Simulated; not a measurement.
Theory: DFT PBE, scalar-relativistic, plane waves, PAW. All cells share a 420 eV cutoff and Γ-centred k meshes spaced about 0.3 Å⁻¹ or finer (0.25 for metals, 2π included). No spin polarisation.

Relaxed forms of Si3N2:

Cell 1.

```
Si N
1.0
     2.88613    0.00000    0.00000
    -1.44307    2.49946    0.00000
     0.00000    0.00000   19.77567
Si N
6 4
Cartesian
  0.0000 0.0000 18.5752
  0.0000 0.0000 1.2005
  0.0000 1.6663 13.3250
  1.4431 0.8332 6.4507
  0.0000 1.6663 10.8956
  1.4431 0.8332 8.8801
  1.4431 0.8332 18.0113
  0.0000 1.6663 1.7644
  0.0000 0.0000 13.8932
  0.0000 0.0000 5.8825
```

Cell 2.

```
Si N
1.0
     5.67603   -2.64991    0.00000
     5.67603    2.64991    0.00000
     0.00000    0.00000    4.66997
Si N
6 4
Direct
  0.64664 0.99088 0.77898
  0.00912 0.35336 0.77898
  0.99088 0.64664 0.27898
  0.35336 0.00912 0.27898
  0.38659 0.61341 0.20797
  0.61341 0.38659 0.70797
  0.33730 0.07543 0.64353
  0.92457 0.66270 0.64353
  0.07543 0.33730 0.14353
  0.66270 0.92457 0.14353
```

Question: Order them by Kohn–Sham gap, widest first, and say which is lowest in energy.

Answer: Gaps on the mesh: 1.17 eV for cell 2, none for cell 1. Lowest in energy is cell 2; cell 1 lies 163 meV/atom higher. The lowest form also has the widest gap. Counting N atoms around Si (those within 1.25 times the shortest such distance or 1.15 times the sum of covalent radii, 1.27 where that leaves under three; the shortest distance is added where it exceeds 1.18 times the sum of covalent radii; a slash parts the counts of unlike sites): cell 1 (P-3m1, 14.3 Å³/atom) has Si 3/3 from 3.4 Å and Si–Si pairs (shortest 2.40 Å); cell 2 (Cmc2_1, 14.0 Å³/atom) has Si 3/12 from 3.3 Å and Si–Si units of three or more atoms (shortest 2.37 Å).

Gaps are read on each cell's k mesh and can be smaller between its points; Kohn–Sham gaps at this level usually fall short of measured ones, and a small gap can close altogether. Weakly bound directions are ill-defined at this level, which has no dispersion term (P-3m1), and this can change margins and order among such cells. Trial moments fell under 0.15 μB along the way in P-3m1; another start might hold them. With atoms moved at random, cell 2 came back. Cell 1 had no clear such test and can be a saddle point. Some structure types and database cells were kept out of the candidates from the start, so a known form may be missing.

Both cells contain the same nitride motif, silicon bonded to three N and one Si, with N bonded to three Si. They differ in the third of the silicon that has no N neighbour; the counts at 3.3 and 3.4 Å are not bonds. In cell 2 these atoms each have two normal Si–Si bonds and two stretched ones along a zigzag chain. This roughly tetrahedral, electron-precise arrangement can separate bonding from antibonding states, which fits the gap of 1.17 eV. In cell 1 they form a double layer held to the nitride net's in-plane repeat of 2.88613 Å, far too short for a silicon bilayer with tetrahedral angles. The crowded, elongated contacts suggest delocalised, multicentre bonding and hence overlapping bands. This strain may also account for part of the 163 meV/atom, alongside the missing dispersion attraction between the slabs. The ordering doesn't show that Si3N2 would resist separating into silicon and Si3N4, the well-known nitride.

Wall times, where recorded: PBE single point (2 runs, 10 atoms), 11 s each on one thread; PBE cell relaxation (2 runs, 10 atoms), 26 s to 2.4 min each on one thread; PBE phonon run, 21 min on 3 threads. They ran on Arm Neoverse V1. Launch command of the longest: `dft run input.yaml --threads 3 --pin off --max-ram 7680MiB --backend cpu --events-out ev --progress --plain --runs-dir out`. This isn't a like-for-like benchmark. The hosts were shared, and the program was a development build.
